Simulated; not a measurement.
Computed properties of SbAs

```yaml
crystal:
  lattice:
    - [0.00000, 2.92502, 2.92502]
    - [2.92502, 0.00000, 2.92502]
    - [2.92502, 2.92502, 0.00000]
  atoms:
    - { symbol: As, position: [0.00000, 0.00000, 0.00000] }
    - { symbol: Sb, position: [0.50000, 0.50000, 0.50000] }
```

Atom numbers follow the list: As1, Sb2.

The structure comes from a relaxation in the same program, started in the rocksalt type, and has space group Fm-3m. Whether it is a known phase or the ground state wasn't checked.

Spin–orbit coupling is left out, though it moves levels of the heavy atoms by tenths of an eV or more.

All numbers are computed: DFT, PBE, all-electron LAPW, scalar-relativistic; DFT, PBE, PAW with the program's default frozen-core files, scalar-relativistic.

For LAPW: a Γ-centred 13×13×13 k mesh, Fermi–Dirac smearing of 0.03 eV, basis error target 1 meV/atom, no spin polarisation. PAW takes a cutoff of 420 eV at this cell. The runs share mesh, smearing and spin set-up. Values come from LAPW unless marked.

```json
{
 "Band gap": "none at this level of theory (metallic, semimetallic, or a small gap that the functional closes)",
 "Density of states at the Fermi level (0.2 eV bin)": "0.16 states/eV per cell",
 "Löwdin charges (with 0.07 e of the cell spilling out of the atomic basis, so their sizes and signs hang on that basis)": "As1 -0.25, Sb2 0.32 e",
 "Bader charges (from the PAW run)": "As1 -0.43, Sb2 +0.43 e",
 "Volume per atom": "25.03 Å³",
 "Pressure at this cell": "0.03 GPa"
}
```

Time and hardware: of two timed runs behind this (inputs of 2 atoms), the shorter needed 14 s of wall time and the longer 24 s, on one thread of Intel Xeon Platinum 8488C (Sapphire Rapids). Launch command: `dft run input.yaml --threads 1 --pin off --max-ram 2048MiB --backend cpu --events-out ev --progress --plain --runs-dir out`. The hosts were shared, so the times are rough. The program was a development build.
